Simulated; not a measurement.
# SiO2: the cell at several levels of theory, part 2 of 3

The system is SiO2 as a 2H monolayer, a generated structure that needn't be the ground state.

Plane waves.

## Step 3: Relaxation with r2SCAN

It starts from the cell of step 2.

The input, input.yaml:

```yaml
crystal:
  lattice:
    - [2.6242721518, 0.0, 0.0]
    - [-1.3121360759, 2.2726863499, 0.0]
    - [0.0, 0.0, 28.1290830376]
  atoms:
    - { symbol: Si, position: [0.3333333333, 0.6666666667, 0.3199535508] }
    - { symbol: O, position: [0.6666666667, 0.3333333333, 0.3586095668] }
    - { symbol: O, position: [0.6666666667, 0.3333333333, 0.2812975349] }
  periodic: [true, true, false]
kpoints:
  mp_grid: { grid: [12, 12, 1] }
hamiltonian:
  xc: r2scan
scf:
  occupations: { method: fermi_dirac, width: 0.02 }
relax:
  f_tol: 0.005
  cell: {}
```

What it wrote:

```text
Engine: dft, x86_64-unknown-linux-gnu
Pseudopotentials: kind: paw
Pseudopotential: Si, paw, valence charge 4, recommended cutoff 500 eV (meta_gga), Si.paw
Pseudopotential: O, paw, valence charge 6, recommended cutoff 500 eV (meta_gga), O.paw
Functional definition: r2SCAN
  parameter k0 = 0.174
  parameter k1 = 0.065
  parameter a1 = 4.9479
  exchange = r2scan_x(k0 = k0, k1 = k1, a1 = a1)
  correlation = r2scan_c
Crystal: 3 atoms, lattice volume = 167.766 Å³
Basis set: ecut = 500 eV, 4279 PW (Γ), exchange–correlation on 80×80×864 points (64 copies of the dense FFT grid, shifted against one another)
Bands: 12, of which v1, the nominal top of the filled ones, is band 8 counted from 1 (7 counted from 0)
Symmetry: 12 space group operations
Space group: P-6m2 (ITA 187), of the structure as read, at distance tolerance 5.5e-5 Å
k-points: 19 of 144 (time reversal used)
Non-local potential: Si, projectors of the file, l = 0: 2, l = 1: 2, l = 2: 2
Non-local potential: O, projectors of the file, l = 0: 2, l = 1: 2, l = 2: 1
PAW form: soft (Blöchl's): semilocal exchange-correlation on the pseudo side does not see the compensation charge
PAW frozen core: Si, regenerated for the run's functional (the file was generated under x = pbe(κ = 0.804, μ = 0.2195149727645171), c = pbe(β = 0.06672455060314922))
PAW frozen core: O, regenerated for the run's functional (the file was generated under x = pbe(κ = 0.804, μ = 0.2195149727645171), c = pbe(β = 0.06672455060314922))
PAW one-centre angular grid: Si, 302 points (default); XC on 160 Gauss nodes
PAW one-centre angular grid: O, 302 points (default); XC on 160 Gauss nodes
Initial density: superposition of atomic densities (neutral atoms: chi_scale 0, normalization atom), corrected by the library's trained network
Initial wavefunctions: pseudopotential atomic-orbital guess
Functional: x = r2scan, c = r2scan; τ floored in thin density (d = 2e-4 eV/Å³)
SCF iter   1: F=—  HF=-1776.413085 eV  |F-HF|=—  |Δ(HF+E_count)|=         —  Δρ=5.65e-3  dr2=4.78e-2  dr2_τ=1.97e-1  ethr=1.77e-3  ⟨swp⟩=12.9  Hψ=2661  notcnv=0
preconditioner: auto → none  [insulator: Δε(μ)=4.062 eV  Ē_g=17.452 eV  σ=0.020 eV  W_gap=1.00  n_scr=16 (ndim 8)  ℏωp=11.5 eV  f_vac=0.808  D(μ)=0.00/eV (n_scr^D=0)  ε∞_Penn≈1.4]
SCF iter   2: F=—  HF=-1776.521351 eV  |F-HF|=—  |Δ(HF+E_count)|=   1.08e-1  Δρ=3.36e-3  dr2=6.85e-3  dr2_τ=8.92e-4  ethr=2.99e-4  ⟨swp⟩=4.5  Hψ=866  notcnv=0
SCF iter   3: F=—  HF=-1776.522628 eV  |F-HF|=—  |Δ(HF+E_count)|=   1.28e-3  Δρ=1.38e-3  dr2=1.46e-3  dr2_τ=1.45e-4  ethr=4.28e-5  ⟨swp⟩=4.7  Hψ=646  notcnv=0
SCF iter   4: F=—  HF=-1776.523568 eV  |F-HF|=—  |Δ(HF+E_count)|=   9.41e-4  Δρ=2.58e-4  dr2=7.21e-5  dr2_τ=1.18e-5  ethr=9.15e-6  ⟨swp⟩=5.2  Hψ=664  notcnv=0
SCF iter   5: F=—  HF=-1776.523576 eV  |F-HF|=—  |Δ(HF+E_count)|=   7.41e-6  Δρ=7.88e-5  dr2=4.17e-6  dr2_τ=3.40e-7  ethr=4.51e-7  ⟨swp⟩=3.7  Hψ=761  notcnv=0
SCF iter   6: F=—  HF=-1776.523585 eV  |F-HF|=—  |Δ(HF+E_count)|=   8.85e-6  Δρ=1.85e-5  dr2=5.20e-7  dr2_τ=2.88e-8  ethr=2.60e-8  ⟨swp⟩=3.4  Hψ=610  notcnv=0
SCF iter   7: F=-1776.523585 eV  HF=-1776.523585 eV  |F-HF|=1.93e-8  |Δ(HF+E_count)|=   1.97e-7  Δρ=4.22e-6  dr2=1.75e-8  dr2_τ=8.34e-10  ethr=6.25e-10  ⟨swp⟩=8.0  Hψ=1264  notcnv=0
SCF 1 converged in 7 iterations: F = -1776.523585 eV  dr2 = 1.75e-8
relax step   1: F+E_penalty+E_count = -1776.52358494 eV  Δ(F+E_penalty+E_count) = +0.000e0 eV  max|allowed force component| = 7.395e-1 eV/Å  Δτ_max = 0.0000 Å  P = -3.159 N/m  Ω = 167.766 Å³  fix = [c, alpha, beta]  reactions: c +0.000 N/m  (7 SCF iters, dr2 threshold 1.00e-7 eV, accepted)
Crystal: 3 atoms, lattice volume = 167.119 Å³
Initial density: handed on by an earlier stage of this run
Initial wavefunctions: those handed on with the density
iter 1 solved again at ethr=1.64e-5 eV; its pass at ethr=3.10e-3 eV (dr2=2.63e-3 eV) is discarded
SCF iter   1: F=—  HF=-1776.537298 eV  |F-HF|=—  |Δ(HF+E_count)|=         —  Δρ=1.59e-3  dr2=2.49e-3  dr2_τ=1.27e-2  ethr=1.64e-5  ⟨swp⟩=3.7  Hψ=2104  notcnv=0
preconditioner: auto → none  [insulator: Δε(μ)=4.052 eV  Ē_g=17.697 eV  σ=0.020 eV  W_gap=1.00  n_scr=16 (ndim 8)  ℏωp=11.5 eV  f_vac=0.809  D(μ)=0.00/eV (n_scr^D=0)  ε∞_Penn≈1.4]
SCF iter   2: F=—  HF=-1776.539075 eV  |F-HF|=—  |Δ(HF+E_count)|=   1.78e-3  Δρ=5.11e-4  dr2=1.57e-4  dr2_τ=4.72e-5  ethr=1.56e-5  ⟨swp⟩=4.5  Hψ=676  notcnv=0
SCF iter   3: F=—  HF=-1776.539153 eV  |F-HF|=—  |Δ(HF+E_count)|=   7.79e-5  Δρ=2.44e-4  dr2=3.16e-5  dr2_τ=5.86e-6  ethr=9.82e-7  ⟨swp⟩=3.8  Hψ=587  notcnv=0
SCF iter   4: F=—  HF=-1776.539171 eV  |F-HF|=—  |Δ(HF+E_count)|=   1.79e-5  Δρ=9.63e-5  dr2=4.74e-6  dr2_τ=6.85e-7  ethr=1.98e-7  ⟨swp⟩=3.4  Hψ=550  notcnv=0
SCF iter   5: F=-1776.539175 eV  HF=-1776.539174 eV  |F-HF|=3.97e-8  |Δ(HF+E_count)|=   3.84e-6  Δρ=8.69e-6  dr2=5.51e-8  dr2_τ=5.33e-9  ethr=1.87e-9  ⟨swp⟩=6.5  Hψ=1557  notcnv=0
SCF 2 converged in 5 iterations: F = -1776.539175 eV  dr2 = 5.51e-8
relax step   2: F+E_penalty+E_count = -1776.53917454 eV  Δ(F+E_penalty+E_count) = -1.559e-2 eV  max|allowed force component| = 2.494e-1 eV/Å  Δτ_max = 0.0114 Å  P = -2.634 N/m  Ω = 167.119 Å³  energy of the carried Pulay correction = +5.527e-5 eV  fix = [c, alpha, beta]  reactions: c +0.000 N/m  (5 SCF iters, dr2 threshold 3.00e-7 eV, accepted)
Crystal: 3 atoms, lattice volume = 164.521 Å³
Basis set: ecut = 500 eV, 4207 PW (Γ), exchange–correlation on 80×80×864 points (64 copies of the dense FFT grid, shifted against one another)
iter 1 solved again at ethr=1.66e-5 eV; its pass at ethr=3.10e-3 eV (dr2=2.65e-3 eV) is discarded
SCF iter   1: F=—  HF=-1776.546162 eV  |F-HF|=—  |Δ(HF+E_count)|=         —  Δρ=1.62e-3  dr2=3.67e-3  dr2_τ=9.29e-3  ethr=1.66e-5  ⟨swp⟩=4.3  Hψ=2407  notcnv=0
eigensolver tolerance schedule calibrated: the retry pair's looser diagonalisation under-reported the residual by θ = 0.28 (0.12/decade); ethr = c·dr2/N_el runs at the constant in force after the calibration composes with the one it found (an armed cap, an earlier calibration), c = 6.7e-2
preconditioner: auto → none  [insulator: Δε(μ)=4.240 eV  Ē_g=17.957 eV  σ=0.020 eV  W_gap=1.00  n_scr=16 (ndim 8)  ℏωp=11.6 eV  f_vac=0.809  D(μ)=0.00/eV (n_scr^D=0)  ε∞_Penn≈1.4]
SCF iter   2: F=—  HF=-1776.548396 eV  |F-HF|=—  |Δ(HF+E_count)|=   2.23e-3  Δρ=4.35e-4  dr2=1.32e-4  dr2_τ=5.26e-5  ethr=1.53e-5  ⟨swp⟩=4.8  Hψ=666  notcnv=0
SCF iter   3: F=—  HF=-1776.548499 eV  |F-HF|=—  |Δ(HF+E_count)|=   1.03e-4  Δρ=2.04e-4  dr2=2.55e-5  dr2_τ=3.11e-6  ethr=5.49e-7  ⟨swp⟩=3.7  Hψ=674  notcnv=0
SCF iter   4: F=—  HF=-1776.548524 eV  |F-HF|=—  |Δ(HF+E_count)|=   2.43e-5  Δρ=6.30e-5  dr2=8.50e-6  dr2_τ=6.47e-7  ethr=1.06e-7  ⟨swp⟩=3.2  Hψ=586  notcnv=0
SCF iter   5: F=-1776.548521 eV  HF=-1776.548522 eV  |F-HF|=7.35e-8  |Δ(HF+E_count)|=   2.03e-6  Δρ=1.39e-5  dr2=1.86e-7  dr2_τ=1.98e-8  ethr=1.25e-9  ⟨swp⟩=6.5  Hψ=1555  notcnv=0
SCF 3 converged in 5 iterations: F = -1776.548521 eV  dr2 = 1.86e-7
relax step   3: F+E_penalty+E_count = -1776.54852147 eV  Δ(F+E_penalty+E_count) = -9.347e-3 eV  max|allowed force component| = 2.654e-2 eV/Å  Δτ_max = 0.0065 Å  P = +0.024 N/m  Ω = 164.521 Å³  energy of the carried Pulay correction = +2.791e-4 eV  fix = [c, alpha, beta]  reactions: c +0.000 N/m  (5 SCF iters, dr2 threshold 3.00e-7 eV, accepted)
Crystal: 3 atoms, lattice volume = 164.546 Å³
iter 1 solved again at ethr=3.25e-8 eV; its pass at ethr=3.10e-3 eV (dr2=5.20e-6 eV) is discarded
SCF iter   1: F=—  HF=-1776.548532 eV  |F-HF|=—  |Δ(HF+E_count)|=         —  Δρ=7.28e-5  dr2=5.02e-6  dr2_τ=3.51e-5  ethr=3.25e-8  ⟨swp⟩=3.8  Hψ=2009  notcnv=0
preconditioner: auto → none  [insulator: Δε(μ)=4.268 eV  Ē_g=17.912 eV  σ=0.020 eV  W_gap=1.00  n_scr=16 (ndim 8)  ℏωp=11.6 eV  f_vac=0.809  D(μ)=0.00/eV (n_scr^D=0)  ε∞_Penn≈1.4]
SCF iter   2: F=—  HF=-1776.548535 eV  |F-HF|=—  |Δ(HF+E_count)|=   3.08e-6  Δρ=2.52e-5  dr2=2.95e-7  dr2_τ=7.19e-8  ethr=3.14e-8  ⟨swp⟩=2.7  Hψ=481  notcnv=0
SCF iter   3: F=—  HF=-1776.548535 eV  |F-HF|=—  |Δ(HF+E_count)|=   1.06e-7  Δρ=9.88e-6  dr2=4.76e-8  dr2_τ=9.90e-9  ethr=2.75e-10  ⟨swp⟩=8.8  Hψ=1358  notcnv=0
SCF iter   4: F=-1776.548535 eV  HF=-1776.548535 eV  |F-HF|=4.01e-9  |Δ(HF+E_count)|=   2.37e-8  Δρ=3.98e-6  dr2=1.36e-8  dr2_τ=1.50e-9  ethr=2.75e-10  ⟨swp⟩=6.7  Hψ=1035  notcnv=0
SCF 4 converged in 4 iterations: F = -1776.548535 eV  dr2 = 1.36e-8
relax step   4: F+E_penalty+E_count = -1776.54853545 eV  Δ(F+E_penalty+E_count) = -1.398e-5 eV  max|allowed force component| = 1.493e-3 eV/Å  Δτ_max = 0.0006 Å  P = -0.000 N/m  Ω = 164.546 Å³  energy of the carried Pulay correction = +2.770e-4 eV  fix = [c, alpha, beta]  reactions: c +0.000 N/m  (4 SCF iters, dr2 threshold 4.40e-8 eV, accepted)
Initial wavefunctions: pseudopotential atomic-orbital guess (no wavefunctions were taken with the density)
iter 1 solved again at ethr=6.15e-7 eV; its pass at ethr=3.10e-3 eV (dr2=9.84e-5 eV) is discarded
SCF iter   1: F=—  HF=-1776.548202 eV  |F-HF|=—  |Δ(HF+E_count)|=         —  Δρ=2.75e-5  dr2=1.42e-7  dr2_τ=4.96e-7  ethr=6.15e-7  ⟨swp⟩=5.4  Hψ=3874  notcnv=0
eigensolver tolerance schedule: the retry pair's looser diagonalisation over-reported the residual by 692.02 of it (diagonalisation noise at 0.16 of the residual, at the tolerance the schedule requests for it); recorded, not acted on — ethr = c·dr2/N_el stays at c = 1.0e-1
preconditioner: auto → none  [insulator: Δε(μ)=4.268 eV  Ē_g=17.912 eV  σ=0.020 eV  W_gap=1.00  n_scr=16 (ndim 8)  ℏωp=11.6 eV  f_vac=0.810  D(μ)=0.00/eV (n_scr^D=0)  ε∞_Penn≈1.4]
SCF iter   2: F=—  HF=-1776.548232 eV  |F-HF|=—  |Δ(HF+E_count)|=   3.05e-5  Δρ=1.36e-5  dr2=4.22e-8  dr2_τ=4.22e-8  ethr=8.87e-10  ⟨swp⟩=4.9  Hψ=748  notcnv=0
SCF iter   3: F=—  HF=-1776.548232 eV  |F-HF|=—  |Δ(HF+E_count)|=   5.98e-8  Δρ=5.96e-6  dr2=9.20e-9  dr2_τ=7.84e-9  ethr=2.64e-10  ⟨swp⟩=3.5  Hψ=492  notcnv=0
SCF iter   4: F=—  HF=-1776.548232 eV  |F-HF|=—  |Δ(HF+E_count)|=   1.42e-8  Δρ=4.68e-7  dr2=2.33e-10  dr2_τ=5.74e-11  ethr=5.75e-11  ⟨swp⟩=3.2  Hψ=475  notcnv=0
SCF iter   5: F=-1776.548232 eV  HF=-1776.548232 eV  |F-HF|=1.77e-11  |Δ(HF+E_count)|=  7.46e-11  Δρ=9.58e-8  dr2=5.01e-12  dr2_τ=2.33e-12  ethr=1.00e-12  ⟨swp⟩=12.4  Hψ=2399  notcnv=0
SCF 5 converged in 5 iterations: F = -1776.548232 eV  dr2 = 5.01e-12
relax step   5: F+E_penalty+E_count = -1776.54823226 eV  Δ(F+E_penalty+E_count) = +3.032e-4 eV  max|allowed force component| = 1.084e-3 eV/Å  Δτ_max = 0.0000 Å  P = +0.008 N/m  Ω = 164.546 Å³  fix = [c, alpha, beta]  reactions: c +0.000 N/m  stress off target by 7.74e-3 N/m on what of the cell is left free  SCF on the basis re-selected at this cell (its energy is not comparable with the rows above)  (5 SCF iters)
basis re-selected at this cell: Δ(F+E_penalty+E_count) = +3.032e-4 eV, ΔP = +0.008 N/m vs the last step (what re-selecting the basis moved, of the pressure what is left beyond the Pulay correction that the steps carried, after the strain that the cell walked since its last selection, with what the two solves' SCF thresholds leave and, on support functions, any second-order correction that the steps lacked; it is no measure of the basis error at this ecutwfc). This SCF's stress stands 7.74e-3 N/m from its target on what of the cell is left free (relax.cell.stress_2d_tol is 5.00e-2 N/m) and its largest allowed force component is 1.08e-3 eV/Å (relax.f_tol is 5.00e-3 eV/Å): within both
SCF converged after 5 iterations
Free energy (F): -1776.548232 eV
Harris-Foulkes:  -1776.548232 eV  (|F-HF|=1.77e-11)
Internal energy: -1776.548232 eV  (E = F + TS)
E sigma→0 (E₀):  -1776.548232 eV
Fermi energy:    -6.974044 eV
--- Per-component energies (eV) ---
  E_band       = -273.760770
  E_kinetic    = 404.959790
  E_local      = -23797.059554  (includes V_loc(G=0)·N_el)
  E_nonlocal   = 115.844373
  E_hartree    = 11664.495454
  E_xc         = -201.102619
  E_vxc        = -266.627876  (∫ρ·V_xc dr)
  E_paw        = -839.462645  (= ΣΔE_a)
  E_vpaw       = -76.589969  (= ΣTr[D̂ρ^β])
  E_aug_tail   = 0.002013  (compensation charges beyond the density's cutoff)
  E_vtau       = 16.719646  (kinetic-family band-sum trace: ∫τ·v_τ [+ j·A + Jᵃ·Aᵃ] dr)
  E_ewald      = 10875.915269
  E_core_change = -0.140315  (= ΣΔE_core)
  E_smearing   = -0.000000  (= −TS)
  E_closure    = -0.000000  (closes the sum)
  Σ components = -1776.548232   (vs F -1776.548232, Δ=0.00e0)
--- Forces (eV/Å), atoms counted from 1 ---
  atom   1  Si    -0.00000000     0.00000000    -0.00000000
  atom   2  O      0.00000000    -0.00000000    -0.00108368
  atom   3  O      0.00000000     0.00000000     0.00108368
  max |Σ_I F_I| component: 7.40e-17 eV/Å
--- 2D stress c σ (N/m, compression-positive) ---
        0.007737      -0.000000       0.000000
       -0.000000       0.007737       0.000000
        0.000000       0.000000       0.000000
  P = ½ c Tr σ = 0.0077 N/m
--- Band table (eV; the first three rows and the last of 19) ---
  k-point 0: bands = ["-32.1104", "-28.7384", "-15.8958", "-11.3384", "-11.3384", "-10.3253", "-9.8050", "-9.8050", "-4.8539", "-0.0296 (-0.0569°)", "0.0648", "0.6077"]
  k-point 1: bands = ["-31.9877", "-28.6447", "-15.8125", "-12.0417", "-11.4607", "-10.2794", "-10.2401", "-9.8954", "-4.3555", "0.1955 (0.1623°)", "0.2595", "0.8555"]
  k-point 2: bands = ["-31.6344", "-28.3775", "-15.6358", "-13.5366", "-11.7776", "-11.3885", "-10.1344", "-10.0756", "-3.5145", "0.8113 (0.7786°)", "0.8258", "1.3667"]
  k-point 18: bands = ["-29.4041", "-26.7900", "-17.2551", "-17.0507", "-14.2496", "-13.4653", "-13.4637", "-9.1218", "-2.7163", "-0.0203", "5.8353", "6.1945"]
  ° read free of the cell's end (the report's vacuum.weakly_bound_levels)
--- Relaxed structure (4 steps of the walk, 4 accepted, 1 SCFs on fresh bases) ---
  F+E_penalty+E_count = -1776.54823226 eV   max|allowed force component| = 1.084e-3 eV/Å   (the final SCF, on the basis selected at the relaxed cell)
  cell:  # Å, volume = 164.5462 Å³
    - [2.5989675078971457, 0.0, 0.0]
    - [-1.2994837539485729, 2.2507718854492618, 0.0]
    - [0.0, 0.0, 28.1290830376]
  atoms:
    - { symbol: Si, position: [0.33333333333333337, 0.6666666666666667, 0.3199535508333334] }
    - { symbol: O, position: [0.6666666666666667, 0.33333333333333337, 0.357992014381447] }
    - { symbol: O, position: [0.6666666666666667, 0.33333333333333337, 0.2819150872852197] }
```

It took 6.4 s on 1 × NVIDIA H100 80GB HBM3 with 2 threads of AMD EPYC 7R13 (Zen 3), shared host; peak host memory 1.2 GiB.

The path of the relaxation:

```tsv
step	energy change (meV/atom)	largest force (eV/Å)	area (Å²/atom)
1	0.0	0.7395	1.988
2	-5.2	0.2494	1.980
3	-8.3	0.0265	1.950
4	-8.3	0.0015	1.950
5	-8.2	0.0011	1.950
```

The table lists every geometry solved, with passes on a fresh basis, whose energies don't compare exactly with the rows above.

|  | before | after | change |
| --- | --- | --- | --- |
| a (Å) | 2.624 | 2.599 | -0.96 % |
| area (Å²/atom) | 1.988 | 1.950 | -1.92 % |
| shortest distance (Å) | 1.865 | 1.843 | -1.18 % |
| thickness (Å) | 2.175 | 2.140 | -0.035 Å |

## Step 4: PBEsol: cell and atoms

Start: the result of step 2.

Edit input.yaml of step 3 so:

```diff
@@ -13,3 +13,3 @@
 hamiltonian:
-  xc: r2scan
+  xc: pbesol
 scf:
```

What it wrote, cut to the lines that bear on the results:

```text
[...]
[... 3 set-up lines as earlier in the session ...]
Functional definition: PBEsol
[...]
Crystal: 3 atoms, lattice volume = 167.766 Å³
Basis set: ecut = 420 eV, 3341 PW (Γ), exchange–correlation on 36×36×384 points (8 copies of the dense FFT grid, shifted against one another)
[...]
  cell:  # Å, volume = 165.1153 Å³
    - [2.6034579237249167, -4.887424954137362e-34, 0.0]
    - [-1.3017289618624583, 2.254660699629667, 0.0]
    - [0.0, 0.0, 28.1290830376]
  atoms:
    - { symbol: Si, position: [0.3333333333333333, 0.6666666666666666, 0.3199535508333334] }
    - { symbol: O, position: [0.6666666666666666, 0.3333333333333333, 0.35840581518518366] }
    - { symbol: O, position: [0.6666666666666666, 0.3333333333333333, 0.28150128648148315] }
```

Wall time 4.9 s (1 × NVIDIA H100 80GB HBM3 with 2 threads of AMD EPYC 7R13 (Zen 3), shared host); peak host memory 1.2 GiB.

Ionic steps:

```tsv
step	energy change (meV/atom)	largest force (eV/Å)	area (Å²/atom)
1	0.0	0.2216	1.988
2	-2.3	0.2532	1.972
3	-3.6	0.1406	1.956
4	-3.7	0.0054	1.957
5	-3.7	0.0003	1.958
6	-3.0	0.0002	1.958
7	-3.0	0.0001	1.957
8	-3.0	0.0001	1.957
```

The table lists every geometry solved, with passes on a fresh basis, whose energies don't compare exactly with the rows above.

|  | before | after | change |
| --- | --- | --- | --- |
| a (Å) | 2.624 | 2.603 | -0.79 % |
| area (Å²/atom) | 1.988 | 1.957 | -1.58 % |
| shortest distance (Å) | 1.865 | 1.852 | -0.70 % |
| thickness (Å) | 2.175 | 2.163 | -0.011 Å |

## Step 5: Relaxation with LDA

Start: the result of step 2.

Edit input.yaml of step 4 so:

```diff
@@ -13,3 +13,3 @@
 hamiltonian:
-  xc: pbesol
+  xc: lda
 scf:
@@ -19 +19,6 @@
   cell: {}
+output:
+  write_density: true
+  write_potential: true
+  elf: true
+  volumetric_format: npy
```

What it wrote, cut to the lines that bear on the results:

```text
[...]
[... 3 set-up lines as earlier in the session ...]
Functional definition: SPW92
[...]
Crystal: 3 atoms, lattice volume = 167.766 Å³
Basis set: ecut = 420 eV, 3341 PW (Γ)
Bands: 12, of which v1, the nominal top of the filled ones, is band 8 counted from 1 (7 counted from 0)
[... 2 set-up lines as earlier in the session ...]
[...]
WARN: The output density's exchange-correlation potential varies sharply where the density is thin. Do not read a vacuum level from v_tot or v_xc, or from such a field of the output density. On a cell that repeats whose density bears no net charge and no dipole along the vacuum's axis use [...]
--- Relaxed structure (6 steps of the walk, 6 accepted, 2 SCFs on fresh bases) ---
  F+E_penalty+E_count = -1719.65308150 eV   max|allowed force component| = 2.875e-4 eV/Å   (the final SCF, on the basis selected at the relaxed cell)
  cell:  # Å, volume = 162.5382 Å³
    - [2.5830606729303716, 0.0, 0.0]
    - [-1.2915303364651858, 2.2369961622742287, 0.0]
    - [0.0, 0.0, 28.1290830376]
  atoms:
    - { symbol: Si, position: [0.3333333333333333, 0.6666666666666666, 0.3199535508333333] }
    - { symbol: O, position: [0.6666666666666666, 0.3333333333333333, 0.3580014374244419] }
    - { symbol: O, position: [0.6666666666666666, 0.3333333333333333, 0.2819056642422248] }
```

Wall time 6.7 s (1 × NVIDIA H100 80GB HBM3 with 2 threads of AMD EPYC 7R13 (Zen 3), shared host); peak host memory 1.1 GiB.

Ionic steps:

```tsv
step	energy change (meV/atom)	largest force (eV/Å)	area (Å²/atom)
1	0.0	0.6866	1.988
2	-9.4	0.4845	1.963
3	-15.8	0.1490	1.928
4	-16.0	0.0361	1.927
5	-15.9	0.0002	1.928
6	-14.1	0.0016	1.928
7	-14.2	0.0003	1.926
8	-14.1	0.0003	1.926
```

The table lists every geometry solved, with passes on a fresh basis, whose energies don't compare exactly with the rows above.

```
                       before  after    change
                a (Å)   2.624  2.583   -1.57 %
       area (Å²/atom)   1.988  1.926   -3.12 %
shortest distance (Å)   1.865  1.836   -1.57 %
        thickness (Å)   2.175  2.141  -0.034 Å
```

Density in a lattice plane of the grid's cell (edges 2.58 and 28.13 Å, at 0.333 of the third edge), which holds O.

Ten even steps from ' ' (0.00 e/Å³) to '@' (6.08 e/Å³):
```
            
            
            
            
            
            
            
            
            
            
            
            
..  ..++@@++
      ::==::
            
            
            
            
            
            
```
Columns run along the first of these edges and rows up along the second, over one cell in 6 and 20 even steps from the bottom left corner. Atoms in the plane (fractional): O at (0.67, 0.36), O at (0.67, 0.28).

ELF in the same plane.

Ten even steps from '0' (0.00) to '9' (0.86):
```
000000
000000
000000
000000
000000
000000
000000
000000
000000
000000
000000
101686
727858
737888
303899
000000
000000
000000
000000
000000
```
Columns run along the first of these edges and rows up along the second, over one cell in 6 and 20 even steps from the bottom left corner. Atoms in the plane (fractional): O at (0.67, 0.36), O at (0.67, 0.28).

Both are smooth fields of the valence electrons: close to the nuclei they are not physical.

The highest ELF values outside the cores: 0.91 beside O, off the lines to its neighbours, 0.7 Å from O; 0.84 on the O–Si line, 0.6 Å from O.

[end of part 2 of 3]
